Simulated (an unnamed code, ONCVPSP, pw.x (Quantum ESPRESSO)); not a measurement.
# thorium (fcc): variants of one ONCV potential in the solid

| Property | Result |
| --- | --- |
| Element | Th |
| Generator | ONCVPSP 4.0.1.1 (patched build) |
| Type | optimised norm-conserving Vanderbilt (ONCV) |
| Functional | PBE |
| Relativity | scalar-relativistic |
| Frozen core | [Xe] 4f14 5d10 |
| Valence charge | 12 |
| Reference configuration | 6s2 6p6 6d2 7s2 |
| Partial waves | 6s+7s: rc 2.90 bohr, ncon 5, nbas 10, qcut 5.1 1/bohr, 2 projectors; 6p: rc 2.60 bohr, ncon 3, nbas 6, qcut 6.5 1/bohr, 2 projectors, debl 0.8 Ha; 6d: rc 2.60 bohr, ncon 4, nbas 9, qcut 3.9 1/bohr, local; f scattering state at 0.19 Ha: rc 2.60 bohr, ncon 4, nbas 8, qcut 4.9 1/bohr, 3 projectors, debl 3.5 Ha |
| Local potential | the d channel |
| Core correction | none |

In the p channel the program set the typed energies aside and used -0.857, 0.250 Ha. In the f channel the program set the typed energies aside and used -0.140, 3.360, 6.860 Ha.

Crystal test: fcc Th in pw.x 7.5, no spin, 11³ k-points, Fermi–Dirac smearing 0.01 Ry, cutoffs set for each file from its atomic test. The reference is all-electron LAPW (unnamed code) with the same functional, mesh and smearing; V0 and B0 come from Birch–Murnaghan fits to the pressures at five volumes. Errors are pseudo minus all-electron; Δ is the rms difference of the E(V) curves that follow from these fits, minima aligned, over ±6 % about the mean V0. Mesh and smearing are coarse, so the numbers serve the comparison and aren't converged zero-temperature values; the lattice is a test structure that the element need not adopt.

All-electron: a0 = 5.052 Å (V0 = 32.24 Å³/atom), B0 = 53.1 GPa.

3 further variants are left out: they gave no file fit for a test, a broken result, the same result as the base, or pressures whose basis-set error rivals the error shown.

A dash in a converged row means that the minimum lies outside the volumes sampled.

```tsv
change	cutoffs (Ry)	pw.x	a0 (Å)	a0 error (%)	B0 error (%)	Δ (meV/atom)	mean pressure error (GPa)
base	35/140	converged; energies reset by the program	5.032	-0.40	-1.9	4.4	-0.57
f: rc 2.76	35/140	converged; energies reset by the program	5.029	-0.45	-2.5	5.0	-0.64
f: rc 3.56	35/140	converged; energies reset by the program	–	–	–	–	+21.71
```

Timing: 3 of the runs behind this (ONCVPSP) needed 7.3 to 7.9 s of wall time each, on one thread of Arm Neoverse N1. Launch command: `oncvpsp.x < Th.dat > Th.out`. The hosts were shared, so the times are rough.
